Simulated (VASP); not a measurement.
# C: excitons of finite momentum

C, Fd-3m (no. 227), 2 atoms in the cell. PBE, G0W0 and BSE; PAW potentials C_GW (PBE set).

GW step before the BSE: G0W0.

## Input

INCAR.step1:
```
PREC = Accurate
ENCUT = 420
ISMEAR = 0
SIGMA = 0.02
EDIFF = 1E-8
LASPH = T
KPAR = 4
LWAVE = T
LCHARG = F
```

INCAR.step2:
```
PREC = Accurate
ENCUT = 420
ISMEAR = 0
SIGMA = 0.02
EDIFF = 1E-7
LASPH = T
KPAR = 4
LWAVE = T
LCHARG = F
ALGO = Exact
NELM = 1
LOPTICS = T
ISTART = 1
NBANDS = 45
NEDOS = 2000
```

INCAR.step3:
```
PREC = Accurate
ENCUT = 420
ISMEAR = 0
SIGMA = 0.02
LASPH = T
KPAR = 4
LWAVE = T
LCHARG = F
ALGO = EVGW0
NELMGW = 1
ISTART = 1
NBANDS = 45
ENCUTGW = 120
NOMEGA = 48
NBANDSGW = 20
PRECFOCK = Fast
```

INCAR.step4:
```
PREC = Accurate
ENCUT = 420
ISMEAR = 0
SIGMA = 0.02
LASPH = T
KPAR = 4
LWAVE = F
LCHARG = F
ALGO = BSE
NBANDS = 45
NBANDSO = 4
NBANDSV = 4
IBSE = 2
NBSEEIG = 4
ENCUTGW = 120
PRECFOCK = Fast
ANTIRES = 2
OMEGAMAX = 25
CSHIFT = 0.15
NOMEGA = 1000
ISTART = 1
KPOINT_BSE = 1
```

INCAR.step5, as INCAR.step4 but for:
```
- KPOINT_BSE = 1
+ KPOINT_BSE = 2
```

INCAR.step6 to INCAR.step11 change the same tag again: KPOINT_BSE = 4, 5, 7, 8, 12, 16.

KPOINTS:
```
k-points
0
Gamma
  6 6 6
```

POSCAR:
```
C
1.0
    0.0000000000      1.7833700000      1.7833700000
    1.7833700000      0.0000000000      1.7833700000
    1.7833700000      1.7833700000      0.0000000000
C
2
Direct
    0.7500000000      0.7500000000      0.7500000000
    0.5000000000      0.5000000000      0.5000000000
```

Commands (each step's output is kept before the next begins):
```
cat potpaw_PBE.64/C_GW/POTCAR > POTCAR
cp INCAR.step1 INCAR
mpirun -np 4 vasp_std > vasp.out
cp INCAR.step2 INCAR
mpirun -np 4 vasp_std > vasp.out
cp INCAR.step3 INCAR
mpirun -np 4 vasp_std > vasp.out
cp INCAR.step4 INCAR
mpirun -np 4 vasp_std > vasp.out
cp INCAR.step5 INCAR
mpirun -np 4 vasp_std > vasp.out
cp INCAR.step6 INCAR
mpirun -np 4 vasp_std > vasp.out
cp INCAR.step7 INCAR
mpirun -np 4 vasp_std > vasp.out
cp INCAR.step8 INCAR
mpirun -np 4 vasp_std > vasp.out
cp INCAR.step9 INCAR
mpirun -np 4 vasp_std > vasp.out
cp INCAR.step10 INCAR
mpirun -np 4 vasp_std > vasp.out
cp INCAR.step11 INCAR
mpirun -np 4 vasp_std > vasp.out
```

## Result

- Direct quasiparticle gap on the mesh (eV): 7.20
- Direct Kohn-Sham gap on the mesh (eV): 5.57

One ground state, settings moved in the last step alone:

| Settings | q (reciprocal lattice) | ε at zero frequency | First excitation (eV) | First bright (eV) | Time (s) |
|---|---|---|---|---|---|
| q point 1 | 0.000 0.000 0.000 | 6.07 | 6.671 | 6.671 | 23 |
| q point 2 | 0.167 0.000 0.000 | 4.50 | 6.926 | 6.978 | 22 |
| q point 4 | 0.500 0.000 0.000 | 1.94 | 7.959 | 8.344 | 25 |
| q point 5 | 0.167 0.167 0.000 | 4.59 | 5.829 | 8.062 | 25 |
| q point 7 | 0.500 0.167 0.000 | 2.22 | 6.293 | 7.000 | 22 |
| q point 8 | -0.333 0.167 0.000 | 2.51 | 7.368 | 7.856 | 21 |
| q point 12 | -0.333 0.333 0.000 | 1.90 | 6.731 | 6.985 | 21 |
| q point 16 | -0.333 0.500 0.167 | 1.51 | 6.304 | 6.304 | 23 |

Make-up of the lowest excitation at q = 0 on this mesh, one of several of nearly equal energy, so its shares depend on the choice among them:

| k point | From band | To band | Share |
|---|---|---|---|
| 0.000 0.000 0.000 | 3 | 6 | 0.26 |
| 0.000 0.000 0.000 | 2 | 5 | 0.24 |
| 0.000 0.000 0.000 | 4 | 6 | 0.14 |
| 0.000 0.000 0.000 | 2 | 7 | 0.13 |
| 0.000 0.000 0.000 | 4 | 7 | 0.07 |
| 0.000 0.000 0.000 | 2 | 6 | 0.07 |

Limits: The 6×6×6 mesh is coarse for a spectrum: peaks stand apart that a denser mesh merges, and ε at zero frequency comes out too high; bands, mesh and cutoff of the G0W0 step are small, so absolute energies aren't converged; the pairs hold 4 valence and 4 conduction bands, and what lies beyond is missing from ε; on so coarse a mesh the pull between electron and hole comes out too strong, so excitations lie too far below the gap.

VASP 6.6.1 took 197 s on 4 cores (Intel Xeon Platinum 8375C @ 2.90GHz (Ice Lake)), a shared host.
